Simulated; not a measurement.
The cell is InSb in the wurtzite structure; cell and atoms were relaxed with r2SCAN. Space group P6_3mc (No. 186), hexagonal; conventional cell a = 4.625 Å, c = 7.610 Å, 35.24 Å³ an atom. In is surrounded by 4 Sb at 2.84–2.85 Å; Sb is surrounded by 4 In at 2.84–2.85 Å.

```cif
data_structure
_symmetry_space_group_name_H-M 'P6_3mc'
_symmetry_Int_Tables_number 186
_cell_length_a 4.6247
_cell_length_b 4.6247
_cell_length_c 7.6101
_cell_angle_alpha 90.000
_cell_angle_beta 90.000
_cell_angle_gamma 120.000
_cell_volume 140.96
loop_
_atom_site_label
_atom_site_type_symbol
_atom_site_symmetry_multiplicity
_atom_site_Wyckoff_symbol
_atom_site_fract_x
_atom_site_fract_y
_atom_site_fract_z
_atom_site_occupancy
In1 In 2 b 0.33333 0.66667 0.00049 1
Sb1 Sb 2 b 0.33333 0.66667 0.37451 1
```

3 runs of the program on this cell differ in the functional (and in the settings that go with it). Levels are in eV from each run's valence top; v1 is the last filled band, c1 the first empty one.

Run A, mean stress -2.0 GPa (compression positive):

| point | v4 | v3 | v2 | v1 | c1 | c2 |
| --- | --- | --- | --- | --- | --- | --- |
| Γ | -1.03 | -0.63 | -0.13 | 0.00 | 0.00 | 0.13 |
| M | -3.24 | -2.19 | -1.88 | -1.01 | 1.03 | 1.46 |
| K | -3.50 | -2.41 | -2.41 | -2.20 | 2.01 | 3.36 |

Run B, mean stress -0.3 GPa (compression positive):

| point | v4 | v3 | v2 | v1 | c1 | c2 |
| --- | --- | --- | --- | --- | --- | --- |
| Γ | -1.13 | -0.15 | 0.00 | 0.00 | 0.27 | 0.81 |
| M | -3.50 | -2.39 | -2.00 | -1.10 | 1.63 | 2.20 |
| K | -3.79 | -2.60 | -2.60 | -2.39 | 2.58 | 4.23 |

Run C, mean stress 0.0 GPa (compression positive):

| point | v4 | v3 | v2 | v1 | c1 | c2 |
| --- | --- | --- | --- | --- | --- | --- |
| Γ | -1.07 | -0.15 | 0.00 | 0.00 | 0.05 | 0.56 |
| M | -3.32 | -2.27 | -1.91 | -1.05 | 1.34 | 1.89 |
| K | -3.60 | -2.47 | -2.47 | -2.26 | 2.27 | 3.78 |

Q: Match the runs to LDA, r2SCAN, HSE06.

A: A is LDA, B is HSE06, C is r2SCAN. In order of the gap: LDA 0, r2SCAN 0.05, HSE06 0.27 eV.

Note: simulated data, non-magnetic, for a generated structure that need not be the stable one.

Spin-orbit coupling is left out, which matters wherever the heavy atoms make up the band edges.

The stress of a hybrid is loosely converged in these runs.

Gaps or overlaps of about a tenth of an eV are at the limit of these meshes: between the points read a gap can be smaller or closed.

The meshes of the hybrids are coarse, so their gaps aren't converged to the digits shown.

Run times: 6 timed runs behind this (inputs of 4 atoms) took 7 s to 3.1 min of wall time each (median 18 s), on 2 threads of Arm Neoverse V1. Among them: LDA single point, 7 s; r2SCAN single point, 13 s; r2SCAN relaxation, 42 s; HSE06 single point, 3.1 min. Launch command: `dft run input.yaml --threads 2 --pin off --max-ram 2211MiB --backend cpu --events-out ev --progress --plain --runs-dir out`. This isn't a like-for-like benchmark. The hosts were shared with other jobs. The program was a development build.
